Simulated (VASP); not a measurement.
Crystal: CrBr2.

```
Cr Br
1.0
     3.93460    0.00000    0.00000
    -1.96730    3.40746    0.00000
     0.00000    0.00000    6.34732
Cr Br
1 2
Direct
  0.00000 0.00000 0.00000
  0.33333 0.66667 0.25200
  0.66667 0.33333 0.74800
```

Measurements of this composition are mostly on another form, of space group No. 12.

Base run:

- Program: VASP 6.6.1
- Functional: r2SCAN
- Potentials or basis: VASP PAW PBE potentials, release 64 (Cr_pv, Br)
- Cutoff: 520 eV
- k mesh: 6 × 6 × 3
- Occupations: gaussian, width 0.05 eV
- Spin: collinear spin, ferromagnetic start
- Starting moments: [3.0, 0.0, 0.0] μB

Its results: band gap on the k mesh none (metal or under the smearing width); pressure -4.4 GPa; largest force 0.828 eV/Å.

The run is repeated on the same cell with these changes: spin from collinear spin, ferromagnetic start to no spin polarisation; further incar settings from ALGO = Normal; EDIFF = 1e-07 to ALGO = Normal; EDIFF = 1e-06; NBANDS = 20. What comes out?

Band gap on the k mesh 0.09 eV, indirect (least direct gap 0.28 eV); pressure -8.6 GPa; largest force 1.545 eV/Å.

Caveats: the PAW data sets were made with another functional, which shifts forces and pressure a little; semilocal functionals often make such compounds metallic where correlation or magnetic order opens a gap, which also shifts bond lengths (some runs); an odd mesh through Γ misses points on the zone boundary, where band edges often lie (some runs).

Cost: of two timed runs behind this (r2SCAN single point; inputs of 3 atoms), the shorter took 1.8 min of wall time and the longer 2.1 min, on one MPI rank of Intel Xeon 6975P-C (Granite Rapids). Launch command: `mpirun -np 1 vasp_std > vasp.out`. The hosts were shared with other jobs.
